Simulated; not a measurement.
**Lattice dynamics at Γ of Ba2TiSnO6 (tetragonal BaTiO3 sites, Pmm2)**

Perturbation theory with PBEsol in a PAW code on the PBEsol cell, ground state and force constants on a 6×4×6 mesh. The calculation is spin-unpolarised, and the structure need not be a phase that has been made.

The symmetry is Pmm2 (No. 25, orthorhombic); conventional cell a = 4.049 Å, b = 8.051 Å, c = 4.100 Å, 13.36 Å³ an atom. Ba is surrounded by 12 O at 2.80–2.93 Å; Sn is surrounded by 6 O at 2.02–2.09 Å; O is surrounded by 2 Sn at 2.02 Å and 4 Ba at 2.89–2.93 Å; O is surrounded by 1 Ti at 1.94 Å and 1 Sn at 2.09 Å and 4 Ba at 2.84–2.93 Å; O is surrounded by 2 Sn at 2.05 Å and 4 Ba at 2.89 Å; Ti is surrounded by 6 O at 1.83–2.27 Å; O is surrounded by 2 Ti at 2.03 Å and 4 Ba at 2.80–2.88 Å; O is surrounded by 2 Ti at 1.83–2.27 Å and 4 Ba at 2.82 Å.

```xyz
10
Lattice="4.0485 0.0000 0.0000 0.0000 8.0505 0.0000 0.0000 0.0000 4.1003" Properties=species:S:1:pos:R:3 pbc="T T T"
Ba    2.0243    2.0669    1.7246
Sn    0.0000    0.0000    3.8036
O     2.0243    0.0000    3.8038
O     0.0000    2.0867    3.8376
O     0.0000    0.0000    1.7574
Ba    2.0243    5.9836    1.7246
Ti    0.0000    4.0253    3.6812
O     2.0243    4.0253    3.8304
O     0.0000    5.9638    3.8376
O     0.0000    4.0253    1.8491
```

Optical modes without the longitudinal term (negative means imaginary):
```json
{"ω (cm⁻¹)": "-195", "degeneracy": "1", "IR intensity, summed over the level ((D/Å)²/amu)": "72.95"}
{"ω (cm⁻¹)": "94", "degeneracy": "1", "IR intensity, summed over the level ((D/Å)²/amu)": "0.00"}
{"ω (cm⁻¹)": "97", "degeneracy": "1", "IR intensity, summed over the level ((D/Å)²/amu)": "0.00"}
{"ω (cm⁻¹)": "127", "degeneracy": "1", "IR intensity, summed over the level ((D/Å)²/amu)": "3.49"}
{"ω (cm⁻¹)": "132", "degeneracy": "1", "IR intensity, summed over the level ((D/Å)²/amu)": "0.28"}
{"ω (cm⁻¹)": "139", "degeneracy": "1", "IR intensity, summed over the level ((D/Å)²/amu)": "8.46"}
{"ω (cm⁻¹)": "143", "degeneracy": "1", "IR intensity, summed over the level ((D/Å)²/amu)": "0.83"}
{"ω (cm⁻¹)": "161", "degeneracy": "1", "IR intensity, summed over the level ((D/Å)²/amu)": "6.42"}
{"ω (cm⁻¹)": "168", "degeneracy": "1", "IR intensity, summed over the level ((D/Å)²/amu)": "9.96"}
{"ω (cm⁻¹)": "208", "degeneracy": "1", "IR intensity, summed over the level ((D/Å)²/amu)": "12.46"}
{"ω (cm⁻¹)": "218", "degeneracy": "1", "IR intensity, summed over the level ((D/Å)²/amu)": "5.38"}
{"ω (cm⁻¹)": "221", "degeneracy": "1", "IR intensity, summed over the level ((D/Å)²/amu)": "37.40"}
{"ω (cm⁻¹)": "233", "degeneracy": "1", "IR intensity, summed over the level ((D/Å)²/amu)": "6.40"}
{"ω (cm⁻¹)": "251", "degeneracy": "1", "IR intensity, summed over the level ((D/Å)²/amu)": "0.00"}
{"ω (cm⁻¹)": "263", "degeneracy": "1", "IR intensity, summed over the level ((D/Å)²/amu)": "11.90"}
{"ω (cm⁻¹)": "272", "degeneracy": "1", "IR intensity, summed over the level ((D/Å)²/amu)": "2.41"}
{"ω (cm⁻¹)": "283", "degeneracy": "1", "IR intensity, summed over the level ((D/Å)²/amu)": "1.15"}
{"ω (cm⁻¹)": "293", "degeneracy": "1", "IR intensity, summed over the level ((D/Å)²/amu)": "0.00"}
{"ω (cm⁻¹)": "321", "degeneracy": "1", "IR intensity, summed over the level ((D/Å)²/amu)": "0.05"}
{"ω (cm⁻¹)": "327", "degeneracy": "1", "IR intensity, summed over the level ((D/Å)²/amu)": "28.92"}
{"ω (cm⁻¹)": "426", "degeneracy": "1", "IR intensity, summed over the level ((D/Å)²/amu)": "0.42"}
{"ω (cm⁻¹)": "480", "degeneracy": "1", "IR intensity, summed over the level ((D/Å)²/amu)": "2.48"}
{"ω (cm⁻¹)": "510", "degeneracy": "1", "IR intensity, summed over the level ((D/Å)²/amu)": "16.95"}
{"ω (cm⁻¹)": "537", "degeneracy": "1", "IR intensity, summed over the level ((D/Å)²/amu)": "39.76"}
{"ω (cm⁻¹)": "639", "degeneracy": "1", "IR intensity, summed over the level ((D/Å)²/amu)": "13.29"}
{"ω (cm⁻¹)": "684", "degeneracy": "1", "IR intensity, summed over the level ((D/Å)²/amu)": "0.09"}
{"ω (cm⁻¹)": "686", "degeneracy": "1", "IR intensity, summed over the level ((D/Å)²/amu)": "14.02"}
```

One optical level at Γ is imaginary (195i cm⁻¹, printed negative): the cell isn't a minimum and would distort. Of the real levels 22 are infrared active, the strongest at 537 cm⁻¹.

The electronic dielectric tensor ε∞ is 5.38, 5.30 and 5.07 along x, y and z. Born charges, averaged over directions: Ba +2.78, Sn +4.71, O -3.01 to -2.46, Ti +5.96 e. The program notes that the ground state's band table doesn't vouch for all the bands that the response reads.

For comparison, on the r2SCAN cell the mean ε∞ is 4.74 with r2SCAN (ground state on 6×4×6; least gap 2.71 eV).

Spin-orbit coupling is left out, which matters wherever the heavy atoms make up the band edges.

Cost: 7 timed runs behind this needed 27 s to 2.9 min of wall time each (median 2.3 min), on 2 threads of AMD EPYC 7R13 (Zen 3), plus one NVIDIA H100 GPU for 2 of the runs. Among them: PBE band structure (10 atoms), 27 s on 2 threads; r2SCAN single point (10 atoms), 33 s on 2 threads; PBEsol phonon run, 97 s on one NVIDIA H100 GPU, with 2 threads; PBEsol relaxation (10 atoms), 2.3 min on 2 threads; PBE relaxation (10 atoms), 2.4 min on 2 threads; r2SCAN relaxation (10 atoms), 2.9 min on 2 threads. Launch command of the longest: `dft run input.yaml --threads 2 --pin off --max-ram 20275MiB --backend cpu --events-out ev --progress --plain --runs-dir out`. Each time covers all that its run computed. The hosts were shared, so the times are rough. The program was a development build.
